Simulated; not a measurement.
**F started in the widest void in rocksalt SrO, 65 atoms, charge 0**

These are results of an electronic-structure code, DFT, PBEsol, PAW, plane waves, not measurements.

Command:

```sh
dft run in.yaml --threads 8 --pin off --max-ram 118750MiB --runs-dir r --events-out ev --progress --plain --backend cuda --devices 0, --max-vram 170GiB
```

The input less its lattice and atoms (starting moments on atoms near the defect: 1 μB in all):

```yaml
crystal:
  symmetry: { detect: false }
kpoints:
  mp_grid: { grid: [1, 1, 1], shift: [0.25, 0.25, 0.25] }
hamiltonian:
  xc: pbesol
magnetization:
  spin_polarized: true
scf:
  occupations: { method: fermi_dirac, width: 0.01 }
relax:
  f_tol: 0.03
  max_steps: 80
  escape_saddle: false
  adjacent_minimum: "off"
output:
  forces: true
  eigenvalues: true
  populations: true
```

Start:

```xyz
65
Lattice="10.2455 0.0000 0.0000 0.0000 10.2455 0.0000 0.0000 0.0000 10.2455" Properties=species:S:1:pos:R:3 pbc="T T T"
O     2.5752   10.2301   10.2384
O     2.5659   10.2357    5.1071
O     2.5416    5.0661   10.2335
O     2.5582    5.1151    5.1323
O     7.7034   10.2251   10.2321
O     7.6736    0.0314    5.1118
O     7.6580    5.1196   10.2402
O     7.6925    5.1189    5.1655
O     0.0241    2.5688    0.0353
O    10.2422    2.5323    5.1014
O     0.0196    7.7194   10.2379
O    10.2431    7.6921    5.1377
O     5.1188    2.5888    0.0228
O     5.1202    2.5556    5.1261
O     5.1713    7.6797    0.0189
O     5.1219    7.6489    5.1763
O     0.0012   10.2334    2.5369
O    10.2322   10.2260    7.6827
O    10.2398    5.1447    2.5920
O     0.0207    5.1559    7.6467
O     5.1241   10.2454    2.5582
O     5.1403   10.2375    7.6467
O     5.1255    5.1389    2.5406
O     5.1180    5.1194    7.6750
O     2.5709    2.5615    2.5815
O     2.5524    2.5814    7.6815
O     2.5398    7.6924    2.5819
O     2.5658    7.7092    7.6890
O     7.6862    2.5634    2.5417
O     7.6765    2.5831    7.6941
O     7.7256    7.6748    2.5889
O     7.6706    7.6893    7.6777
Sr    0.0237   10.2379   10.2369
Sr   10.2421    0.0140    5.1269
Sr    0.0204    5.1040    0.0159
Sr    0.0005    5.1499    5.1065
Sr    5.1238   10.2266   10.2372
Sr    5.1411    0.0050    5.1107
Sr    5.1355    5.1172    0.0053
Sr    5.0949    5.0961    5.1522
Sr    2.6044    2.5521    0.0317
Sr    2.5639    2.5788    5.1005
Sr    2.5613    7.6372   10.2181
Sr    2.6006    7.6719    5.1299
Sr    7.6678    2.5516   10.2450
Sr    7.6595    2.5738    5.1373
Sr    7.6792    7.6691   10.2404
Sr    7.7002    7.6961    5.1080
Sr    2.5592   10.2429    2.5443
Sr    2.5471    0.0113    7.6559
Sr    2.5570    5.1082    2.5585
Sr    2.5569    5.0823    7.6986
Sr    7.6760    0.0091    2.6033
Sr    7.6648    0.0019    7.6415
Sr    7.6520    5.1196    2.5251
Sr    7.6607    5.1174    7.6883
Sr    0.0271    2.5813    2.5379
Sr   10.2302    2.5394    7.6971
Sr    0.0088    7.7129    2.5722
Sr    0.0080    7.6271    7.6879
Sr    5.1459    2.5305    2.5702
Sr    5.1578    2.5711    7.7190
Sr    5.1151    7.6869    2.5722
Sr    5.1063    7.7061    7.7202
F     3.8600    3.7968    3.8148
```

Steps:

| step | energy less the first (eV) | largest force component (eV/Å) |
| --- | --- | --- |
| start | 0.000 | 1.468 |
| 1 | -1.211 | 0.411 |
| 2 | -1.462 | 0.284 |
| 3 | -1.496 | 0.111 |
| 4 | -1.501 | 0.055 |
| 5 | -1.504 | 0.026 |

A structure on the way, about -1.46 eV from the start:

```xyz
65
Lattice="10.2455 0.0000 0.0000 0.0000 10.2455 0.0000 0.0000 0.0000 10.2455" Properties=species:S:1:pos:R:3 pbc="T T T"
O     2.5544   10.2218   10.2240
O     2.5515    0.0158    5.1157
O     2.5612    5.1138    0.0176
O     2.3724    5.2826    5.2733
O     7.6872   10.2409   10.2414
O     7.7099   10.2228    5.1236
O     7.7082    5.1229   10.2266
O     7.6559    5.1337    5.1280
O    10.2256    2.5521   10.2232
O     0.0090    2.5568    5.1188
O    10.2453    7.6829    0.0035
O    10.2216    7.7084    5.1277
O     5.1235    2.5526    0.0025
O     5.3042    2.3452    5.3124
O     5.1293    7.7044   10.2258
O     5.1299    7.6796    5.1321
O    10.2263   10.2226    2.5546
O    10.2449   10.2435    7.6813
O     0.0147    5.1152    2.5641
O    10.2204    5.1258    7.7078
O     5.1211    0.0083    2.5454
O     5.1265   10.2229    7.7023
O     5.2707    5.2914    2.3748
O     5.1248    5.1364    7.6651
O     2.3842    2.3971    2.3913
O     2.5560    2.5633    7.6568
O     2.5655    7.6617    2.5706
O     2.5584    7.7115    7.7103
O     7.6613    2.5602    2.5592
O     7.7095    2.5616    7.7057
O     7.7109    7.7067    2.5625
O     7.6893    7.6891    7.6895
Sr    0.0001   10.2377   10.2392
Sr   10.2441   10.2405    5.1194
Sr    0.0056    5.1150    0.0078
Sr   10.2208    5.1376    5.1309
Sr    5.1182   10.2286   10.2328
Sr    5.1317   10.2083    5.1334
Sr    5.1325    5.1346   10.2130
Sr    5.1749    5.2320    5.2019
Sr    2.5435    2.5472   10.2132
Sr    2.5058    2.5492    5.1227
Sr    2.5623    7.6717    0.0034
Sr    2.5416    7.6965    5.1379
Sr    7.6942    2.5591   10.2345
Sr    7.7096    2.5499    5.1359
Sr    7.6910    7.6842    0.0018
Sr    7.7020    7.6961    5.1219
Sr    2.5430   10.2158    2.5452
Sr    2.5597   10.2443    7.6803
Sr    2.5791    5.0863    2.5834
Sr    2.5412    5.1280    7.6962
Sr    7.6915   10.2375    2.5618
Sr    7.6889   10.2427    7.6818
Sr    7.6957    5.1341    2.5451
Sr    7.6964    5.1230    7.6986
Sr   10.2112    2.5461    2.5403
Sr   10.2392    2.5651    7.6875
Sr    0.0066    7.6756    2.5630
Sr    0.0021    7.6811    7.6895
Sr    5.1407    2.5037    2.4757
Sr    5.1370    2.5441    7.7150
Sr    5.1326    7.7090    2.5427
Sr    5.1187    7.7014    7.7036
F     4.0178    3.8130    3.9455
```

End:

```
O Sr F
1.0
    10.24549    0.00000    0.00000
     0.00000   10.24549    0.00000
     0.00000    0.00000   10.24549
O Sr F
32 32 1
Direct
  0.25015 0.99752 0.99783
  0.24953 0.00105 0.50023
  0.25021 0.49975 0.00142
  0.23340 0.51680 0.51338
  0.74995 0.99972 0.99973
  0.75156 0.99837 0.50010
  0.75204 0.49993 0.99813
  0.74859 0.50069 0.50024
  0.99752 0.24959 0.99738
  0.00039 0.24948 0.50015
  0.00004 0.74981 0.99988
  0.99784 0.75205 0.50028
  0.50030 0.24952 0.00022
  0.51784 0.23011 0.51791
  0.50045 0.75211 0.99765
  0.50058 0.74980 0.50042
  0.99799 0.99753 0.24995
  0.99989 0.99972 0.74983
  0.00157 0.49975 0.25005
  0.99828 0.49993 0.75186
  0.50038 0.00106 0.24938
  0.50028 0.99835 0.75143
  0.51362 0.51700 0.23311
  0.50041 0.50070 0.74846
  0.23423 0.23508 0.23409
  0.24971 0.24954 0.74801
  0.25012 0.74817 0.24995
  0.25019 0.75157 0.75184
  0.74813 0.24960 0.24959
  0.75147 0.24989 0.75133
  0.75201 0.75159 0.25002
  0.75002 0.75006 0.74991
  0.00018 0.99951 0.00003
  0.99955 0.99914 0.49976
  0.00053 0.49965 0.00036
  0.99761 0.50126 0.50063
  0.49991 0.99907 0.99935
  0.50083 0.99532 0.50069
  0.50082 0.50136 0.99752
  0.50538 0.50728 0.50511
  0.24814 0.24887 0.99861
  0.24438 0.24534 0.50321
  0.24986 0.74945 0.00035
  0.24812 0.75235 0.50068
  0.75130 0.24988 0.99941
  0.75396 0.24884 0.50059
  0.75076 0.74988 0.00008
  0.75157 0.75083 0.49982
  0.24859 0.99914 0.24840
  0.24972 0.99929 0.75091
  0.25037 0.49965 0.25011
  0.24847 0.50088 0.75113
  0.75109 0.99927 0.24958
  0.75032 0.00002 0.75017
  0.75125 0.50088 0.24827
  0.75137 0.49990 0.75123
  0.99869 0.24885 0.24798
  0.99963 0.24989 0.75107
  0.00054 0.74945 0.24979
  0.00024 0.74985 0.75053
  0.50345 0.24531 0.24399
  0.50075 0.24887 0.75398
  0.50085 0.75238 0.24792
  0.49996 0.75080 0.75141
  0.38410 0.36923 0.38381
```

The run converged.

Time: 8.2 s of wall time on one NVIDIA GB200 with 8 processor threads, on a host shared with other runs; peak host memory 1.9 GiB.

Q: How much energy did the relaxation gain, and which atom moved most?

A: 1.50 eV in 5 steps, from a start with small random displacements (neighbours that lie too close to an added atom are first pushed off); atom 14 (O) moved 0.33 Å, the median atom 0.04 Å (drift of the whole cell removed).

The moment started at 1 μB and ended at 1.0 μB; no other spin state is shown. The one k point has no symmetry partners, which can distort the end along one axis.
